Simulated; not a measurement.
A free-standing Janus 2H monolayer of TiSSe was relaxed with 5 functionals in a plane-wave code, cell and atoms free, the symmetry of the start kept (meshes: PBE 12×12×1, r2SCAN 12×12×1, PBEsol 12×12×1, LDA 12×12×1, HSE06 6×6×1). These are computed values for a spin-unpolarised cell that may be hypothetical; none is a measurement.

The HSE06 result:
```yaml
crystal:
  lattice:
    - [3.41010, 0.00000, 0.00000]
    - [-1.70505, 2.95323, 0.00000]
    - [0.00000, 0.00000, 30.78627]
  atoms:
    - { symbol: Ti, position: [0.33333, 0.66667, 0.29503] }
    - { symbol: S, position: [0.66667, 0.33333, 0.34082] }
    - { symbol: Se, position: [0.66667, 0.33333, 0.24117] }
```
Two periodic directions, a and b.

The sheet's in-plane cell has a = 3.410 Å, b = 3.410 Å (γ = 120.0°), and its outermost atoms lie 3.07 Å apart along the normal. Ti is surrounded by 3 S at 2.42 Å and 3 Se at 2.57 Å; S is surrounded by 3 Ti at 2.42 Å; Se is surrounded by 3 Ti at 2.57 Å.

Question: What lattice does PBE give?

Answer: a = 3.420 Å; the area differs by +0.6 % from HSE06's. Around Ti lie 3 S at 2.43 Å and 3 Se at 2.61 Å; around S lie 3 Ti at 2.43 Å; around Se lie 3 Ti at 2.61 Å.

Question: What lattice does r2SCAN give?

Answer: a = 3.422 Å; the area differs by +0.7 % from HSE06's. Around Ti lie 3 S at 2.43 Å and 3 Se at 2.59 Å; around S lie 3 Ti at 2.43 Å; around Se lie 3 Ti at 2.59 Å.

Question: Held at the r2SCAN cell, what mean stress do LDA and PBE find, and does its sign point to their own minimum?

Answer: Not in every case. LDA -3.62 N/m, and its relaxed area is -5.6 % from r2SCAN's; PBE +0.16 N/m, and its relaxed area is -0.1 % from r2SCAN's. Compression counts positive, so a positive stress asks for a larger cell. For PBE the signs differ: the stress is read with the atoms held, and they move too when that functional relaxes the cell.

Wall time of the runs with 3 atoms in the input: LDA single point, 5.1 s; PBE band structure, 6.6 s; PBEsol relaxation, 23 s; LDA relaxation, 23 s; PBE relaxation, 30 s; r2SCAN relaxation, 53 s; HSE06 relaxation, 6.8 min. They ran on 4 threads of Arm Neoverse V1. Launch command: `dft run input.yaml --threads 4 --pin off --max-ram 5529MiB --backend cpu --events-out ev --progress --plain --runs-dir out`. This isn't a like-for-like benchmark. The hosts were shared, so the times are rough. The program was a development build.
